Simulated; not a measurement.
**Si2Bi2Te: competing structures**

Method: DFT PBE, scalar-relativistic, plane waves, PAW. Settings: cutoff 420 eV, Γ-centred meshes spaced at most about 0.3 Å⁻¹, and about 0.25 Å⁻¹ or finer for metals (2π included), Gaussian smearing. No spin polarisation.

Formation energies are uncorrected and refer to the elements' standard structures at the same level.

These are static total energies at zero pressure. Only the structures computed here compete, so a lower one can exist. Spin–orbit coupling, which can matter for Bi and Te, is left out. The reference form of Te is held partly by dispersion forces, which this level lacks.

Invented guesses were relaxed alike, and ends that match in structure were merged. ΔE counts from the first row. Coordination counts Si or Te atoms around Bi (for each partner element, those within 1.25 times its shortest distance or 1.15 times the sum of covalent radii, where it is the nearest in units of that sum or under 1.3; a plus sign parts groups by distance over the sum of covalent radii; the shortest distance is added where it exceeds 1.18 times the sum of covalent radii; a slash parts the counts of unlike sites). The ends were matched against large subsets of the Crystallography Open Database and the Materials Project, so a missing match doesn't prove that a structure is unreported.

```
#            reached from  type and space group  atoms  Å³/atom     coordination  ΔE (meV/atom)  gap on mesh (eV)  in databases
1     Ho2SO2 type (P-3m1)       P-3m1 (No. 164)      5     26.6             Bi 7              0              0.00      no match
2  YbMn2Ge2 type (I4/mmm)      I4/mmm (No. 139)      5     25.7             Bi 8             57              0.00      no match
3             random cell       P-3m1 (No. 164)      5     30.3             Bi 6            125              0.00      no match
4             random cell       P-6m2 (No. 187)      5     28.0           Bi 5/6            213              0.00      no match
5             random cell      I4/mmm (No. 139)      5     29.9           Bi 2+4            316              0.00      no match
6             random cell        P6mm (No. 183)      5     39.6  Bi 6 from 3.3 Å            416              0.00      no match
```

The lowest: Space group P-3m1 (No. 164), trigonal, a = 3.890 Å, c = 10.146 Å. Si has 3 Si at 2.45 Å and 4 Bi at 3.21–3.28 Å; Bi has 3 Te at 3.20 Å, 4 Si at 3.21–3.28 Å and 6 Bi at 3.89 Å; around Te lie 6 Bi at 3.20 Å and 6 Te at 3.89 Å. Its energy over the elements is +0.23 eV/atom. A positive value: parting into the elements would lower its energy. An observed structure of this formula, if there is one, may be missing.

```
CELL_PARAMETERS angstrom
3.88990 0.00000 0.00000
-1.94495 3.36875 0.00000
0.00000 0.00000 10.14634
ATOMIC_POSITIONS crystal
Si 0.66667 0.33333 0.45174
Si 0.33333 0.66667 0.54826
Bi 0.66667 0.33333 0.77482
Bi 0.33333 0.66667 0.22518
Te 0.00000 0.00000 0.00000
```

The second: Space group I4/mmm (No. 139), tetragonal, a = 3.860 Å, c = 17.244 Å. Si is surrounded by 4 Si at 2.73 Å and 4 Bi at 3.03 Å; Bi is surrounded by 4 Si at 3.03 Å, 4 Te at 3.37 Å and 5 Bi at 3.86–3.94 Å; around Te lie 8 Bi at 3.37 Å and 4 Te at 3.86 Å. Counting Si or Te atoms around Bi, the first has Bi 7 and the second has Bi 8. The first holds Si–Si nets (shortest 2.45 Å); in the second the shortest Si–Si distance is 2.73 Å, near bonding range too. Cells relaxed within their symmetry can be saddle points. Some candidate types were left out of the draw beforehand, so a known form may be missing.
